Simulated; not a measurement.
# Structure search for TePtW5

All numbers below come from DFT PBE, scalar-relativistic, plane waves, PAW. Settings: cutoff 420 eV, Γ-centred meshes spaced at most about 0.3 Å⁻¹, and about 0.25 Å⁻¹ or finer for metals (2π included), Gaussian smearing. No spin polarisation.

The zero of energy is the elements' standard structures at the same level; no fitted shifts are applied.

These are static total energies at zero pressure. The comparison covers the computed candidates alone. Spin–orbit coupling, which can matter for Pt, Te and W, is left out. The reference form of Te is held partly by dispersion forces, which this level lacks.

Invented guesses were relaxed alike, and ends that match in structure were merged. ΔE counts from the first row. Coordination counts Pt or W atoms around Te (for each partner element, those within 1.25 times its shortest distance or 1.15 times the sum of covalent radii, where it is the nearest in units of that sum or under 1.3; a plus sign parts groups by distance over the sum of covalent radii). The ends were matched against large subsets of the Crystallography Open Database and the Materials Project, so a missing match doesn't prove that a structure is unreported.

| # | reached from | type and space group | atoms | Å³/atom | coordination | ΔE (meV/atom) | gap on mesh (eV) | in databases |
| --- | --- | --- | --- | --- | --- | --- | --- | --- |
| 1 | a cell proposed by chemical analogy | P4/nmm (No. 129) | 14 | 18.3 | Te 5 | 0 | 0.00 | no match |
| 2 | a cell proposed by chemical analogy | P4/nmm (No. 129) | 14 | 17.1 | Te 9+1 | 99 | 0.00 | no match |
| 3 | ErIn5Co type (P4/mmm) | P4/mmm (No. 123) | 7 | 18.1 | Te 8 | 388 | 0.00 | no match |

The lowest: Space group P4/nmm (No. 129), tetragonal, a = 3.226 Å, c = 24.659 Å. Te is surrounded by 4 Pt at 2.97 Å, 4 Te at 3.23 Å and 1 W at 3.42 Å; Pt is surrounded by 4 W at 2.74 Å, 4 Te at 2.97 Å, 1 W at 3.00 Å and 4 Pt at 3.23 Å; W on its first site has 4 W at 2.72 Å, 4 Pt at 2.74 Å, 1 W at 3.06 Å, 4 W at 3.23 Å and 1 Te at 3.42 Å; around W on its second site lie 8 W at 2.72–2.77 Å, 1 Pt at 3.00 Å and 5 W at 3.15–3.23 Å; around W on its third site lie 8 W at 2.77 Å and 6 W at 3.15–3.23 Å; 2 more sites not described. Its energy over the elements is +0.07 eV/atom. The separate elements lie lower, so it is unstable against them. An observed structure of this formula, if there is one, may be missing.

```
Te Pt W
1.0
     3.22635    0.00000    0.00000
     0.00000    3.22635    0.00000
     0.00000    0.00000   24.65916
Te Pt W
2 2 10
Cartesian
  0.0000 1.6132 22.7468
  1.6132 0.0000 1.9124
  1.6132 0.0000 20.8495
  0.0000 1.6132 3.8096
  1.6132 0.0000 5.3299
  0.0000 1.6132 6.8123
  0.0000 1.6132 9.9660
  1.6132 0.0000 11.5380
  1.6132 0.0000 8.3872
  1.6132 0.0000 17.8468
  0.0000 1.6132 16.2719
  1.6132 0.0000 14.6932
  0.0000 1.6132 13.1212
  0.0000 1.6132 19.3293
```

The second: Space group P4/nmm (No. 129), tetragonal, a = 3.204 Å, c = 23.284 Å. Around Te lie 4 W at 2.91 Å, 4 Pt at 2.92 Å, 4 Te at 3.20 Å, 1 W at 3.39 Å and 1 Pt at 3.61 Å; Pt has 4 Pt at 2.87 Å, 4 Te at 2.92 Å, 4 Pt at 3.20 Å, 1 Te at 3.61 Å and 1 W at 3.67 Å; W on its first site has 4 W at 2.75 Å, 4 Te at 2.91 Å, 5 W at 3.14–3.20 Å and 1 Pt at 3.67 Å; around W on its second site lie 8 W at 2.75–2.76 Å, 5 W at 3.14–3.20 Å and 1 Te at 3.39 Å; 3 more sites not described. Counting Pt or W atoms around Te, the first has Te 5 and the second has Te 9+1. Cells relaxed within their symmetry can be saddle points.

```yaml
crystal:
  lattice:
    - [3.20352, 0.00000, 0.00000]
    - [0.00000, 3.20352, 0.00000]
    - [0.00000, 0.00000, 23.28431]
  atoms:
    - { symbol: Te, position: [0.50000, 0.00000, 0.88299] }
    - { symbol: Te, position: [0.00000, 0.50000, 0.11701] }
    - { symbol: Pt, position: [0.00000, 0.50000, 0.96209] }
    - { symbol: Pt, position: [0.50000, 0.00000, 0.03791] }
    - { symbol: W, position: [0.50000, 0.00000, 0.19560] }
    - { symbol: W, position: [0.00000, 0.50000, 0.26251] }
    - { symbol: W, position: [0.50000, 0.00000, 0.33039] }
    - { symbol: W, position: [0.00000, 0.50000, 0.39755] }
    - { symbol: W, position: [0.50000, 0.00000, 0.46597] }
    - { symbol: W, position: [0.00000, 0.50000, 0.66961] }
    - { symbol: W, position: [0.50000, 0.00000, 0.60245] }
    - { symbol: W, position: [0.00000, 0.50000, 0.80440] }
    - { symbol: W, position: [0.50000, 0.00000, 0.73749] }
    - { symbol: W, position: [0.00000, 0.50000, 0.53403] }
```

Some candidate types were left out of the draw beforehand, so a known form may be missing.
